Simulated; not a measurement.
The calculation used an electronic-structure code, DFT PBE, scalar-relativistic, plane waves, PAW. Settings: cutoff 420 eV, Γ-centred meshes spaced at most about 0.3 Å⁻¹ (2π included), Gaussian smearing. No spin polarisation.

These are static total energies at zero pressure.

Problem. Which of these relaxed structures of MgCd2Se3 is the lowest in energy?
A.

```xyz
6
Lattice="4.3384 0.0000 0.0000 -2.1692 3.7571 0.0000 0.0000 0.0000 10.5960" Properties=species:S:1:pos:R:3 pbc="T T T"
Mg    0.0000    0.0000    3.5074
Cd    0.0000    2.5047    0.0474
Cd    2.1692    1.2524    7.0351
Se    2.1692    1.2524    9.7125
Se    0.0000    0.0000    6.1054
Se    0.0000    2.5047    2.7312
```

B.

```xyz
6
Lattice="4.0072 0.0000 0.0000 -2.0036 3.4703 0.0000 0.0000 0.0000 9.8126" Properties=species:S:1:pos:R:3 pbc="T T T"
Mg    0.0000    0.0000    4.9063
Cd    0.0000    2.3136    1.6723
Cd    2.0036    1.1568    8.1403
Se    2.0036    1.1568    3.3596
Se    0.0000    2.3136    6.4530
Se    0.0000    0.0000    0.0000
```

Solution. A. The other, B, lies 111 meV/atom higher. Forms: A P3m1; B P-3m1. Counting Se atoms around Cd and Mg (those within 1.25 times the shortest such distance or 1.15 times the sum of covalent radii): A has Mg 4, Cd 4; B has Mg 6, Cd 6. Both come from invented guesses.

Cells relaxed within their symmetry can be saddle points. Some types were kept out of the candidates beforehand, so the set may lack a known form.
